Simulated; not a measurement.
# YbTl3 (AuCu3 type): zero-pressure volume and bulk modulus with r²SCAN + D3(BJ)-ATM

What volume and stiffness does r²SCAN + D3(BJ)-ATM give for YbTl3 (AuCu3 type)?

Computed with an electronic-structure code (DFT r²SCAN + D3(BJ)-ATM, scalar-relativistic, plane waves, PAW, unless a step's input says otherwise).

## (1) The starting structure

It takes space group Pm-3m (No. 221, cubic). Conventional cell: a = 4.613 Å, b = 4.613 Å, c = 4.613 Å, α = 90.00°, β = 90.00°, γ = 90.00°. Around Yb (site symmetry m-3m) lie 12 Tl at 3.26 Å. Around Tl (site symmetry 4/mmm) lie 4 Yb at 3.26 Å and 8 Tl at 3.26 Å.

Coordinates:

```xyz
4
Lattice="4.6130 0.0000 0.0000 0.0000 4.6130 0.0000 0.0000 0.0000 4.6130" Properties=species:S:1:pos:R:3 pbc="T T T"
Yb    0.0000    0.0000    0.0000
Tl    0.0000    2.3065    2.3065
Tl    2.3065    2.3065    0.0000
Tl    2.3065    0.0000    2.3065
```

An earlier run on this cell at PBE gave 7.27 GPa at 24.541 Å³/atom (6×6×6 mesh), metallic. The cell is compressed at this level.

## (2) At the given cell

input.yaml reads:

```yaml
crystal:
  lattice:
    - [4.6130004011, 0.0, 0.0]
    - [0.0, 4.6130004011, 0.0]
    - [0.0, 0.0, 4.6130004011]
  atoms:
    - { symbol: Yb, position: [0.0, 0.0, 0.0] }
    - { symbol: Tl, position: [0.0, 0.5, 0.5] }
    - { symbol: Tl, position: [0.5, 0.5, 0.0] }
    - { symbol: Tl, position: [0.5, 0.0, 0.5] }
basis:
  ecutwfc: 500
  ecutrho_ratio: 4
kpoints:
  mp_grid: { grid: [6, 6, 6] }
hamiltonian:
  xc: r2scan
  dispersion: d3bjatm
scf:
  occupations: { method: gaussian, width: 0.05 }
output:
  forces: true
  stress: true
  eigenvalues: true
```

On the command line:

```
$ dft run input.yaml --threads 4 --pin off --max-ram 6144MiB --backend cpu --events-out ev --progress --plain --runs-dir out
```

The runs that follow: A step to a new volume; A step to a new volume; Volume × 0.98 of the new zero; Volume × 1.02 of the new zero; Volume × 0.96 of the new zero; Volume × 1.04 of the new zero.

Q: Predict the outcome of this session. Wanted: V0; B0; gap on the mesh; dispersion energy.

The runs gave:

```
         quantity           value
               V0  26.541 Å³/atom
               B0          46 GPa
  gap on the mesh    none (metal)
dispersion energy   -156 meV/atom
      time in all            29 s
```

What this shows: r²SCAN + D3(BJ)-ATM puts the minimum at 26.54 Å³/atom, +8.2 % from the cell given, which stood at 7.3 GPa under PBE, with a bulk modulus of 46 GPa. Spin–orbit coupling is left out, though the cell holds Tl; in elements this heavy it can shift levels and gaps by tenths of an eV. Spin polarisation wasn't allowed in this run. No U acts on the 4f shell, so its levels can lie too near the Fermi level.

Timing: 8 of the runs behind this (inputs of 4 atoms) took 1.4 to 4.7 s of wall time each (median 4.1 s), on 4 threads of Arm Neoverse V2. For example: PBE single point, 1.4 s. The hosts were shared, and the program was a development build.
